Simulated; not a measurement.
The cell of InReSb₂Te is invented: random cell by space group and Wyckoff sites (I4mm, No. 107). Its size is a rough estimate.

Space group I4mm (No. 107). a = 5.755 Å, b = 5.755 Å, c = 8.119 Å, α = 90.00°, β = 90.00°, γ = 90.00°
| atom | site | symmetry | x | y | z |
| --- | --- | --- | --- | --- | --- |
| In | 2a | 4mm | 0.0000 | 0.0000 | 0.7409 |
| Re | 2a | 4mm | 0.0000 | 0.0000 | 0.5284 |
| Sb | 4b | 2mm. | 0.5000 | 0.0000 | 0.2264 |
| Te | 2a | 4mm | 0.0000 | 0.0000 | 0.9590 |

The calculation used DFT PBE, scalar-relativistic, plane waves, PAW. Cutoff 420 eV, Gaussian smearing, Γ-centred meshes. Cell and atoms relax first on a coarse mesh, the cell is then made exact in the group found at 0.06 to 0.08 Å, and last on a converged mesh; the steps can't lower the symmetry of their start. No spin polarisation.

A guess keeps its type if space group and coordination stay and the shape of the cell changes little (axis ratios within about 15 %, angles within 6°); the volume may change.

Q: Does it keep its structure type, or change into something else?

A: It doesn't keep its type. The symmetry stays I4mm (No. 107). The volume per atom shrinks by 2.4 %, from 26.9 to 26.2 Å³. The shortest distance goes from 1.73 Å (In–Re) to 2.63 Å (Re–Te). The ratio c/a of the conventional cell changes by a factor of 1.23. Counting neighbours within 15 % of an atom's shortest distance, the start has In 2, Re 1, Sb 4, Te 1 and the end In 1, Re 6, Sb 2, Te 1. In detail, at the end In is surrounded by 1 Re at 2.85 Å, 4 Sb at 3.41 Å and 4 Sb at 3.64 Å; Re has 1 Te at 2.63 Å, 4 Sb at 2.69 Å and 1 In at 2.85 Å; around Sb lie 2 Re at 2.69 Å and 2 Te at 3.12 Å; Te is surrounded by 1 Re at 2.63 Å and 4 Sb at 3.12 Å.

```xyz
5
Lattice="-2.6662 2.6662 4.6129 2.6662 -2.6662 4.6129 2.6662 2.6662 -4.6129" Properties=species:S:1:pos:R:3 pbc="T T T"
In    0.0000    0.0000    5.7610
Re    0.0000    0.0000    2.9113
Sb    2.6662    0.0000    3.2786
Sb    0.0000    2.6662    3.2786
Te    0.0000    0.0000    0.2814
```

The last run used an 8×8×8 mesh for its 5-atom cell and Gaussian smearing of 0.10 eV. These runs have no spin–orbit coupling, which can matter for Re, Sb and Te. The cell is a metal run without spin; a magnetic state may lie lower. Symmetry constrained the relaxation, so the result can be a saddle point. Another cell of the same search, in P3m1, lies 143 meV/atom lower, so this cell isn't the stable form at this level.

Timing: 5 of the runs behind this (inputs of 5 atoms; 1 unconverged or failed) lasted 25 s to 2.5 min of wall time each (median 73 s), on one thread of Intel Xeon Platinum 8259CL (Skylake/Cascade Lake). For example: PBE single point, 25 s; PBE cell relaxation (3 runs), 29 s to 2.5 min each. Launch command: `dft run input.yaml --threads 1 --pin off --max-ram 2560MiB --backend cpu --events-out ev --progress --plain --runs-dir out`. Each time covers all that its run computed. The hosts were shared with other jobs. The program was a development build.
